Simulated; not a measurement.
CsH (h-MgO type), relaxed with r2SCAN, was run under altered settings. All numbers are computed, without spin polarisation but where a row says otherwise.

```xyz
4
Lattice="5.3394 0.0000 0.0000 -2.6697 4.6240 0.0000 0.0000 0.0000 6.3516" Properties=species:S:1:pos:R:3 pbc="T T T"
Cs    0.0000    3.0827    1.5879
Cs    2.6697    1.5413    4.7637
H     2.6697    1.5413    1.5879
H     0.0000    3.0827    4.7637
```

The base run's other keys:
```yaml
kpoints:
  mp_grid: { grid: [6, 6, 2] }
hamiltonian:
  xc: hse06
scf:
  occupations: { method: fixed }
  n_extra_bands: 5
```

It takes 10 iterations with 3039 plane waves at 420 eV and 14 k points, and leaves a mean stress of +0.12 GPa. The gap over this mesh is 3.864 eV. It ran on 4 threads of Intel(R) Xeon(R) Platinum 8259CL CPU @ 2.50GHz (Skylake/Cascade Lake) (shared host).

Outcomes, with energy and stress as changes against the base:
```tsv
setting	outcome	ΔF (meV/atom)	Δ mean stress (GPa)	gap on the mesh (eV)	iterations	wall time
PBE hybrid, exx coeff 0.15, omega 0.3 1/Å	converged	–	0.0	3.371	9	39 s
PBE hybrid, exx coeff 0.05, unscreened	converged	–	+0.1	3.293	9	34 s
scf.exx.max_outer_iter: 1	refused	–	–	–	–	1.3 s
basis.xc_grid: 1	converged	0.0	0.0	3.864	10	40 s
```
A dash marks a value that wasn't obtained or can't be compared. Stress is positive in compression. The base took 40 s. The base's mesh is coarse for a hybrid, so its own values aren't converged.

- PBE hybrid, exx coeff 0.15, omega 0.3 1/Å. That is 15 % exact exchange, screened with ω = 0.3 1/Å, against HSE06's 25 % screened at 0.208 1/Å. The mean stress moves by 0.0 GPa and the gap on the mesh by -0.493 eV (to 3.371). Totals of different functionals aren't comparable.
- PBE hybrid, exx coeff 0.05, unscreened. That is 5 % exact exchange, at all ranges, against HSE06's 25 % screened at 0.208 1/Å. The mean stress moves by +0.1 GPa and the gap on the mesh by -0.571 eV (to 3.293). Totals of different functionals aren't comparable.
- scf.exx.max_outer_iter: 1. The input is refused before any iteration. Error: invalid value for `scf.exx.max_outer_iter`: an exchange loop that starts behind the semilocal warm-up accepts no state before cycle 2, and this deck runs one: type 2 or more, or drop the key

Within 1 meV an atom, 0.1 GPa and 0.005 eV of the base stay: basis.xc_grid: 1.

Spin-orbit coupling is left out.

The stress of a hybrid is loosely converged in these runs.

The meshes of the hybrids are coarse, so their gaps aren't converged to the digits shown.
